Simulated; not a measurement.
# Ti2Ge5Ru polymorphs, one row open

All numbers below come from an electronic-structure code, DFT PBE, scalar-relativistic, plane waves, PAW. Settings: cutoff 420 eV, Γ-centred meshes spaced at most about 0.3 Å⁻¹, and about 0.25 Å⁻¹ or finer for metals (2π included), Gaussian smearing. No spin polarisation.

Temperature and zero-point effects are left out. Rows are sorted by volume; energies count from the lowest form computed. Coordination counts Ge atoms around Ru and Ti (those within 1.25 times the shortest such distance or 1.15 times the sum of covalent radii, 1.27 where that leaves under three; a plus sign parts nearer from farther groups; a slash parts the counts of unlike sites).

```csv
row,form,source,atoms,coordination,V (Å³/atom),gap on mesh (eV),ΔE (meV/atom)
1,P4/mmm,invented,8,"Ti 8/12, Ru 8",16.1,0,24
2,P4/mbm,invented,16,"Ti 10, Ru 8",16.3,0,0
3,P4/mmm,invented,8,"Ti 10/8+4, Ru 8",16.4,0,131
4,Amm2,invented,8,"Ti 4+4/12, Ru 5",16.5,0,?
5,P4mm,invented,8,"Ti 8/12, Ru 4",16.7,0,94
```

The cell of row 4:

```cif
data_structure
_symmetry_space_group_name_H-M 'P 1'
_symmetry_Int_Tables_number 1
_cell_length_a 4.7840
_cell_length_b 9.6004
_cell_length_c 9.6004
_cell_angle_alpha 17.437
_cell_angle_beta 90.000
_cell_angle_gamma 90.000
_cell_volume 132.13
loop_
_atom_site_label
_atom_site_type_symbol
_atom_site_fract_x
_atom_site_fract_y
_atom_site_fract_z
_atom_site_occupancy
Ti1 Ti 0.00000 0.91428 0.91428 1
Ti2 Ti 0.50000 0.08616 0.08616 1
Ge1 Ge 0.50000 0.70420 0.70420 1
Ge2 Ge 0.50000 0.33939 0.33939 1
Ge3 Ge 0.00000 0.27743 0.27743 1
Ge4 Ge 0.00000 0.53987 0.53987 1
Ge5 Ge 0.50000 0.46975 0.46975 1
Ru1 Ru 0.00000 0.66892 0.66892 1
```

Q: Estimate the missing energy, and say where the row ranks.

A: 85 meV/atom, which puts it above row 1 and below row 5. Counting Ge atoms around Ru and Ti, row 4 has Ti 4+4/12, Ru 5 and the lowest form (row 2) has Ti 10, Ru 8. Row 4 holds Ge–Ge pairs (shortest 2.47 Å); in the lowest form (row 2) the shortest Ge–Ge distance is 2.74 Å, near bonding range too.

An observed structure of this formula, if there is one, may be missing.

For metals, differences of a few meV/atom aren't resolved. Cells relaxed within their symmetry can be saddle points. Some types were kept out of the candidates beforehand, so the set may lack a known form.
